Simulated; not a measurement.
Theory: DFT PBE, scalar-relativistic, plane waves, PAW. All cells share a 420 eV cutoff and Γ-centred k meshes spaced at most about 0.3 Å⁻¹ (about 0.25 or finer for metals, 2π included). No spin polarisation.

Temperature and zero-point effects are left out.

Two forms of Bi2Sb were relaxed alike.

A.

```cif
data_structure
_symmetry_space_group_name_H-M 'Pnnm'
_symmetry_Int_Tables_number 58
_cell_length_a 6.4926
_cell_length_b 8.0595
_cell_length_c 4.1231
_cell_angle_alpha 90.000
_cell_angle_beta 90.000
_cell_angle_gamma 90.000
_cell_volume 215.75
loop_
_atom_site_label
_atom_site_type_symbol
_atom_site_symmetry_multiplicity
_atom_site_Wyckoff_symbol
_atom_site_fract_x
_atom_site_fract_y
_atom_site_fract_z
_atom_site_occupancy
Sb1 Sb 2 a 0.00000 0.00000 0.00000 1
Bi1 Bi 4 g 0.17161 0.37016 0.00000 1
```

B.

```cif
data_structure
_symmetry_space_group_name_H-M 'P-3m1'
_symmetry_Int_Tables_number 164
_cell_length_a 5.5293
_cell_length_b 5.5293
_cell_length_c 3.4221
_cell_angle_alpha 90.000
_cell_angle_beta 90.000
_cell_angle_gamma 120.000
_cell_volume 90.61
loop_
_atom_site_label
_atom_site_type_symbol
_atom_site_symmetry_multiplicity
_atom_site_Wyckoff_symbol
_atom_site_fract_x
_atom_site_fract_y
_atom_site_fract_z
_atom_site_occupancy
Sb1 Sb 1 a 0.00000 0.00000 0.00000 1
Bi1 Bi 2 d 0.33333 0.66667 0.28825 1
```

Problem. Which is lower in energy, and by how much?

Solution. A is lower, by 19 meV/atom. A has space group Pnnm (No. 58), 36.0 Å³/atom and no gap on its mesh; B has Sb and Bi ordered on bcc sites, space group P-3m1 (No. 164), 30.2 Å³/atom and no gap. Counting Sb atoms around Bi (those within 1.25 times the shortest such distance or 1.15 times the sum of covalent radii; a plus sign parts nearer from farther groups), A has Bi 3 and B has Bi 3+3. The lower one is the more open, so pressure narrows the difference. Even the lower one lies +0.15 eV/atom against the reference forms of the elements (uncorrected), so neither is stable at this level. In A, Sb is surrounded by 6 Bi at 3.14–3.18 Å; Bi has 1 Bi at 3.06 Å and 3 Sb at 3.14–3.18 Å. In B, Sb has 6 Bi at 3.34 Å, 2 Sb at 3.42 Å and 6 Bi at 4.02 Å; Bi is surrounded by 3 Sb at 3.34 Å, 5 Bi at 3.42–3.51 Å, 3 Bi at 3.75 Å and 3 Sb at 4.02 Å. Both come from invented guesses.

For metals, differences of a few meV/atom aren't resolved. These runs have no spin–orbit coupling, which can matter for Bi and Sb. Cells relaxed within their symmetry can be saddle points.
